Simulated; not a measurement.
# Nb started on a Sr site and Nb started on a Sr site, 5.12 Å apart on the ideal sites in rocksalt SrO, 64 atoms, charge 0

Level of theory: DFT, PBEsol, PAW, plane waves.

Command:

```sh
dft run in.yaml --threads 8 --pin off --max-ram 118750MiB --runs-dir r --events-out ev --progress --plain --backend cuda --devices 0,
```

The input less its lattice and atoms:

```yaml
crystal:
  symmetry: { detect: false }
kpoints:
  mp_grid: { grid: [1, 1, 1], shift: [0.25, 0.25, 0.25] }
hamiltonian:
  xc: pbesol
scf:
  occupations: { method: fermi_dirac, width: 0.01 }
relax:
  f_tol: 0.03
  max_steps: 80
  escape_saddle: false
  adjacent_minimum: "off"
output:
  forces: true
  eigenvalues: true
  populations: true
```

Start:

```xyz
64
Lattice="10.2455 0.0000 0.0000 0.0000 10.2455 0.0000 0.0000 0.0000 10.2455" Properties=species:S:1:pos:R:3 pbc="T T T"
O     2.5821   10.2156   10.2181
O     2.5500    0.0151    5.1178
O     2.5574    5.1460    0.0131
O     2.5766    5.1366    5.1217
O     7.6986   10.2338    0.0174
O     7.7146   10.2287    5.1052
O     7.6766    5.1116    0.0073
O     7.6694    5.1201    5.1464
O    10.2360    2.5744    0.0353
O    10.2350    2.5703    5.1305
O     0.0090    7.6696    0.0165
O    10.2390    7.6418    5.1208
O     5.1012    2.5247   10.2411
O     5.0904    2.5755    5.1178
O     5.1368    7.6677    0.0138
O     5.1149    7.6878    5.1477
O    10.2285    0.0026    2.5667
O    10.2408   10.2393    7.7339
O     0.0081    5.1146    2.5495
O     0.0063    5.1112    7.6659
O     5.0726    0.0041    2.5710
O     5.1073    0.0014    7.6851
O     5.1458    5.1387    2.5765
O     5.1172    5.1038    7.6782
O     2.5683    2.5764    2.5746
O     2.5801    2.5978    7.6821
O     2.5322    7.6924    2.5997
O     2.5386    7.6700    7.6952
O     7.6286    2.6083    2.5546
O     7.6822    2.5675    7.6695
O     7.6945    7.7113    2.5719
O     7.6668    7.6706    7.7031
Sr   10.2157   10.2277    0.0294
Sr   10.2224    0.0171    5.1223
Sr    0.0021    5.1253    0.0177
Sr    5.0978    0.0103   10.2346
Sr    5.1053   10.2232    5.1600
Sr    5.1066    5.1144    0.0360
Sr    2.5189    2.5875   10.2099
Sr    2.5789    2.5343    5.1063
Sr    2.5453    7.6725   10.2277
Sr    2.5472    7.6979    5.1459
Sr    7.6743    2.5793    0.0103
Sr    7.6706    2.5589    5.1081
Sr    7.6927    7.7111   10.2135
Sr    7.6766    7.6721    5.1226
Sr    2.5521   10.2377    2.5814
Sr    2.5669    0.0221    7.6707
Sr    2.5666    5.1417    2.5487
Sr    2.5939    5.1277    7.6796
Sr    7.6717   10.2282    2.5567
Sr    7.7074    0.0204    7.6636
Sr    7.6903    5.1202    2.5539
Sr    7.6837    5.1712    7.6849
Sr    0.0382    2.5612    2.5494
Sr   10.2183    2.5658    7.7005
Sr    0.0156    7.6503    2.5424
Sr   10.2250    7.6536    7.6793
Sr    5.1077    2.5556    2.5550
Sr    5.1059    2.5614    7.6823
Sr    5.1069    7.6973    2.5730
Sr    5.1343    7.6784    7.6971
Nb    0.0121    5.1154    5.1067
Nb    5.0626    5.1811    5.0705
```

Steps:

```
 step  energy less the first (eV)  largest force component (eV/Å)
start                       0.000                           1.112
    1                      -1.293                           0.620
    2                      -1.691                           0.816
    3                      -1.968                           0.713
    4                      -2.048                           0.960
    5                      -2.213                           0.613
    6                      -2.333                           0.429
    7                      -2.372                           0.538
    8                      -2.380                           0.422
    9                      -2.435                           0.170
   10                      -2.458                           0.088
   11                      -2.468                           0.031
   12                      -2.469                           0.019
```

A structure on the way, about -1.69 eV from the start:

```
O Sr Nb
1.0
    10.24549    0.00000    0.00000
     0.00000   10.24549    0.00000
     0.00000    0.00000   10.24549
O Sr Nb
32 30 2
Direct
  0.24948 0.00055 0.99967
  0.24859 0.99948 0.49987
  0.24842 0.49954 0.00093
  0.25707 0.49915 0.49885
  0.74980 0.99980 0.99951
  0.74896 0.99939 0.50022
  0.74767 0.49959 0.00163
  0.75143 0.49987 0.49925
  0.99966 0.25412 0.00029
  0.00012 0.28467 0.49971
  0.00002 0.74793 0.00001
  0.00072 0.71460 0.50001
  0.49948 0.25308 0.00024
  0.49931 0.28244 0.49912
  0.49992 0.74645 0.00045
  0.49917 0.71544 0.49908
  0.99883 0.00052 0.25478
  0.99991 0.99983 0.74734
  0.00037 0.49957 0.28246
  0.00027 0.49948 0.71466
  0.49917 0.99952 0.25409
  0.50069 0.99886 0.74743
  0.49767 0.50123 0.28534
  0.49916 0.50157 0.71687
  0.24903 0.25016 0.24974
  0.24853 0.25001 0.75130
  0.24975 0.75068 0.25083
  0.24826 0.75100 0.75088
  0.75012 0.25027 0.25070
  0.74969 0.25033 0.75054
  0.74857 0.75052 0.25146
  0.74856 0.75014 0.75039
  0.99936 0.00141 0.00037
  0.99890 0.00382 0.50104
  0.99799 0.50128 0.00098
  0.49903 0.00100 0.00017
  0.49836 0.99875 0.50071
  0.49765 0.50044 0.00099
  0.25038 0.25006 0.00055
  0.25055 0.26052 0.50044
  0.25018 0.74956 0.00068
  0.24990 0.73796 0.50006
  0.74917 0.25007 0.00124
  0.74957 0.26177 0.50006
  0.74918 0.74962 0.00159
  0.75053 0.73785 0.50004
  0.24925 0.99991 0.24980
  0.24962 0.00071 0.74995
  0.24966 0.49986 0.26130
  0.24975 0.49985 0.73942
  0.74941 0.00027 0.24981
  0.75030 0.00148 0.75012
  0.74977 0.49935 0.26278
  0.74951 0.49991 0.73997
  0.99986 0.25460 0.25527
  0.99936 0.25537 0.74348
  0.99967 0.74529 0.25500
  0.99940 0.74462 0.74429
  0.49985 0.25451 0.25561
  0.49865 0.25538 0.74423
  0.49899 0.74570 0.25439
  0.49802 0.74440 0.74512
  0.00932 0.49953 0.49904
  0.48315 0.50461 0.49586
```

End:

```xyz
64
Lattice="10.2455 0.0000 0.0000 0.0000 10.2455 0.0000 0.0000 0.0000 10.2455" Properties=species:S:1:pos:R:3 pbc="T T T"
O     2.5663   10.2433   10.2438
O     2.5691   10.2362    5.1243
O     2.5687    5.1240   10.2365
O     2.4118    5.0783    5.0780
O     7.6598    0.0051    0.0056
O     7.6478   10.2449    5.1299
O     7.6489    5.1296   10.2454
O     8.3767    5.1377    5.1390
O    10.2243    2.5947    0.0001
O    10.2283    2.7378    5.1225
O    10.2330    7.6578    0.0053
O     0.0250    7.5078    5.1362
O     5.1155    2.6221   10.2451
O     5.0043    2.8330    5.1269
O     5.1222    7.6318   10.2453
O     5.1291    7.1365    5.1207
O    10.2242   10.2448    2.5950
O    10.2328    0.0045    7.6585
O    10.2287    5.1221    2.7432
O     0.0248    5.1358    7.5093
O     5.1155   10.2450    2.6227
O     5.1221   10.2454    7.6315
O     5.0040    5.1261    2.8273
O     5.1287    5.1201    7.1369
O     2.5469    2.5486    2.5489
O     2.5629    2.5536    7.6983
O     2.5630    7.6977    2.5543
O     2.5776    7.6851    7.6854
O     7.6524    2.6000    2.6005
O     7.6557    2.6014    7.6618
O     7.6559    7.6614    2.6020
O     7.6568    7.6579    7.6585
Sr   10.2348    0.0032    0.0036
Sr    0.0076   10.2453    5.1267
Sr    0.0081    5.1259   10.2444
Sr    5.1128    0.0055    0.0061
Sr    5.0934    0.1799    5.1275
Sr    5.0938    5.1276    0.1804
Sr    2.5366    2.5715   10.2452
Sr    2.4898    2.6094    5.1213
Sr    2.5454    7.6735   10.2429
Sr    2.5195    7.6091    5.1133
Sr    7.6834    2.5829    0.0088
Sr    7.7245    2.6949    5.1312
Sr    7.6890    7.6749    0.0082
Sr    7.7590    7.6027    5.1304
Sr    2.5370   10.2448    2.5720
Sr    2.5451   10.2424    7.6738
Sr    2.4902    5.1208    2.6092
Sr    2.5195    5.1125    7.6095
Sr    7.6831    0.0083    2.5833
Sr    7.6893    0.0075    7.6753
Sr    7.7237    5.1306    2.6956
Sr    7.7587    5.1298    7.6037
Sr    0.0052    2.6157    2.6158
Sr    0.0192    2.6140    7.6334
Sr    0.0192    7.6330    2.6147
Sr    0.0328    7.6404    7.6403
Sr    5.0805    2.6089    2.6095
Sr    5.0958    2.6178    7.6622
Sr    5.0960    7.6610    2.6183
Sr    5.1081    7.6493    7.6497
Nb    0.1978    5.1363    5.1360
Nb    4.6462    5.1462    5.1477
```

The run converged.

Time: 19 s of wall time on one NVIDIA GB300 with 8 processor threads, on a host shared with other runs; peak host memory 1.9 GiB.

(1) How much energy did the relaxation gain, and which atom moved most?

The run had no spin, and a state with a moment may lie lower. The one k point has no symmetry partners, which can distort the end along one axis.

Answers

(1) 2.47 eV in 12 steps, from a start with small random displacements; atom 8 (O) moved 0.71 Å, the median atom 0.06 Å (drift of the whole cell removed).
